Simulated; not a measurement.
An input:

```yaml
crystal:
  lattice:
    - [0.0, 2.7485052874, 2.7485052874]
    - [2.7485052874, 0.0, 2.7485052874]
    - [2.7485052874, 2.7485052874, 0.0]
  atoms:
    - { symbol: Re, position: [0.125, 0.125, 0.125] }
    - { symbol: Re, position: [0.875, 0.875, 0.875] }
hamiltonian:
  xc: pbe
  pseudopotentials:
    kind: paw
    paw:
      Re: "pseudopotentials/Re.paw"
basis:
  ecutwfc: 420
  fft_grid_basis: typed
kpoints:
  mp_grid: { grid: [16, 16, 16], shift: [0, 0, 0] }
magnetization:
  spin_polarized: false
scf:
  occupations: { method: fermi_dirac, width: 0.1 }
output:
  stress: true
```

Output

```
Engine: dft, x86_64-unknown-linux-gnu
Pseudopotentials: kind: paw
Pseudopotential: Re, paw, valence charge 15, recommended cutoff 420 eV (normal) 
Functional definition: PBE
  parameter kappa = 0.804
  parameter beta = 0.06672455060314922
  exchange = pbe_x(kappa = kappa, mu = beta*pi^2/3)
  correlation = pbe_c(beta = beta)
Crystal: 2 atoms, lattice volume = 41.526 Å³
Basis set: ecut = 420 eV, 869 PW (Γ)
Bands: 19, of which v1, the nominal top of the filled ones, is band 15 counted from 1 (14 counted from 0)
Symmetry: 48 space group operations
Space group: Fd-3m (ITA 227), of the structure as read, at distance tolerance 3.5e-5 Å
k-points: 145 of 4096
Non-local potential: Re, projectors of the file, l = 0: 3, l = 1: 2, l = 2: 2, l = 3: 1
PAW form: soft (Blöchl's): semilocal exchange-correlation on the pseudo side does not see the compensation charge
PAW one-centre angular grid: Re, 590 points (default); XC on 64 Gauss nodes
Initial density: superposition of atomic densities (neutral atoms: chi_scale 0, normalization atom), corrected by the library's trained network
Initial wavefunctions: pseudopotential atomic-orbital guess
Functional: x = pbe(κ = 0.804, μ = 0.2195149727645171), c = pbe(β = 0.06672455060314922)
SCF iter   1: F=—  HF=-21732.759729 eV  |F-HF|=—  |Δ(HF+E_count)|=         —  Δρ=6.32e-3  dr2=7.29e-3  ethr=1.77e-3  ⟨swp⟩=5.0  Hψ=11703  notcnv=0
SCF iter   2: F=—  HF=-21732.760588 eV  |F-HF|=—  |Δ(HF+E_count)|=   8.59e-4  Δρ=3.83e-3  dr2=2.80e-3  ethr=2.43e-5  ⟨swp⟩=1.8  Hψ=4189  notcnv=0
SCF iter   3: F=—  HF=-21732.761249 eV  |F-HF|=—  |Δ(HF+E_count)|=   6.61e-4  Δρ=4.77e-4  dr2=8.77e-5  ethr=9.32e-6  ⟨swp⟩=2.2  Hψ=3703  notcnv=0
SCF iter   4: F=—  HF=-21732.761313 eV  |F-HF|=—  |Δ(HF+E_count)|=   6.42e-5  Δρ=1.40e-4  dr2=1.17e-5  ethr=2.92e-7  ⟨swp⟩=2.0  Hψ=3701  notcnv=0
SCF iter   5: F=—  HF=-21732.761320 eV  |F-HF|=—  |Δ(HF+E_count)|=   6.21e-6  Δρ=3.78e-5  dr2=6.69e-7  ethr=3.90e-8  ⟨swp⟩=2.0  Hψ=3776  notcnv=0
SCF iter   6: F=-21732.761320 eV  HF=-21732.761320 eV  |F-HF|=4.89e-9  |Δ(HF+E_count)|=   1.65e-7  Δρ=6.14e-6  dr2=1.41e-8  ethr=3.33e-10  ⟨swp⟩=4.3  Hψ=8883  notcnv=0
SCF 1 converged in 6 iterations: F = -21732.761320 eV  dr2 = 1.41e-8
SCF converged after 6 iterations
Free energy (F): -21732.761320 eV
Harris-Foulkes:  -21732.761320 eV  (|F-HF|=4.89e-9)
Internal energy: -21732.718358 eV  (E = F + TS)
E sigma→0 (E₀):  -21732.739839 eV
Entropy (-TS):   -0.042962 eV (-21.481 meV/atom)
Fermi energy:    15.571707 eV
--- Per-component energies (eV) ---
  E_band       = -382.615631
  E_kinetic    = 1083.972129
  E_local      = -2565.468089  (includes V_loc(G=0)·N_el)
  E_nonlocal   = 105.360977
  E_hartree    = 944.714990
  E_xc         = -805.406753
  E_vxc        = -604.763700  (∫ρ·V_xc dr)
  E_paw        = -17320.930123  (= ΣΔE_a)
  E_vpaw       = -291.151766  (= ΣTr[D̂ρ^β])
  E_aug_tail   = -0.000164  (compensation charges beyond the density's cutoff)
  E_ewald      = -3174.961324
  E_smearing   = -0.042962  (= −TS)
  E_closure    = 0.000000  (closes the sum)
  Σ components = -21732.761320   (vs F -21732.761320, Δ=0.00e0)
--- Stress (GPa, compression-positive) ---
       17.662289      -0.000000       0.000000
       -0.000000      17.662289      -0.000000
        0.000000      -0.000000      17.662289
  P = ⅓ Tr σ = 17.6623 GPa (176.623 kbar)
```

Run time: the PBE equation of state behind this (2 atoms in its input) took 11 s (wall time) on one thread (processor not recorded). The program was a development build.
